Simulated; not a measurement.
The calculation used DFT PBE, scalar-relativistic, plane waves, PAW. Settings: cutoff 420 eV, Γ-centred meshes spaced at most about 0.3 Å⁻¹, and about 0.25 Å⁻¹ or finer for metals (2π included), Gaussian smearing. No spin polarisation.

Temperature and zero-point effects are left out.

Compare these two cells of BeTe4, each relaxed at this level.

A.

```xyz
5
Lattice="2.0746 1.1978 10.2589 -2.0746 1.1978 10.2589 0.0000 -2.3956 10.2589" Properties=species:S:1:pos:R:3 pbc="T T T"
Be    0.0000    0.0000    2.4498
Te    0.0000    0.0000   30.6327
Te    0.0000    0.0000   23.5885
Te    0.0000    0.0000    8.2204
Te    0.0000    0.0000   16.6302
```

B.

```xyz
5
Lattice="2.7966 -1.9179 0.0000 2.7966 1.9179 0.0000 -1.8058 0.0000 13.1391" Properties=species:S:1:pos:R:3 pbc="T T T"
Be    0.0000    0.0000    0.0000
Te    0.0960    0.0000   11.4912
Te   -0.8332    0.0000    7.9495
Te    4.6207    0.0000    5.1896
Te    3.6914    0.0000    1.6479
```

Task: Which would you expect to be lower, and how large is the difference?

Result: A is lower, by 144 meV/atom. A has space group R3m (No. 160), 30.6 Å³/atom and a gap of 0.36 eV on its mesh; B has space group C2/m (No. 12), 28.2 Å³/atom and no gap. Counting Te atoms around Be (those within 1.25 times the shortest such distance or 1.15 times the sum of covalent radii), A has Be 4 and B has Be 6. A holds Te–Te nets (shortest 3.03 Å); B holds Te–Te pairs (shortest 2.76 Å). In A, Be has 4 Te at 2.47–2.59 Å; around Te on its first site lie 1 Be at 2.59 Å and 3 Te at 3.05 Å; around Te on its second site lie 3 Be at 2.47 Å; 2 more sites not described. In B, around Be lie 2 Te at 2.52 Å and 4 Te at 2.68 Å; around Te on its first site lie 1 Be at 2.52 Å and 2 Be at 2.68 Å; around Te on its second site lies 1 Te at 2.76 Å. Both come from invented guesses.

Weakly bound directions are ill-defined at this level, which has no dispersion term (R3m, C2/m), and this can change margins and order among such cells. These runs have no spin–orbit coupling, which can matter for Te. Kohn–Sham gaps at this level usually fall short of measured ones. The missing spin–orbit coupling can work the other way here. Cells relaxed within their symmetry can be saddle points.

The ordering favours the cell that suits beryllium over the one with the shorter Te–Te bonds. Be is small and bonds through one s and three p orbitals, so it prefers four tellurium neighbours, as in zinc-blende BeTe. A provides this, whereas six large Te atoms around Be in B crowd one another and stretch the Be–Te contacts, four of them to 2.68 Å. This mismatch probably outweighs the gain from B's compact Te–Te pairs, whose 2.76 Å is typical of a full single bond or slightly stronger; the 3.03 Å contacts in A suggest weaker, multicentre bonding.

Electron counting fits the contrast in gaps. Be can supply only two electrons, too few to close the shells of the Te atoms around it in B, which lack short Te–Te bonds. Holes in the Te p band are therefore a likely source of its metallic character, while the connected Te network in A can share the deficit. The energy difference ranks only these two cells and doesn't show that A would resist separation into BeTe and tellurium.
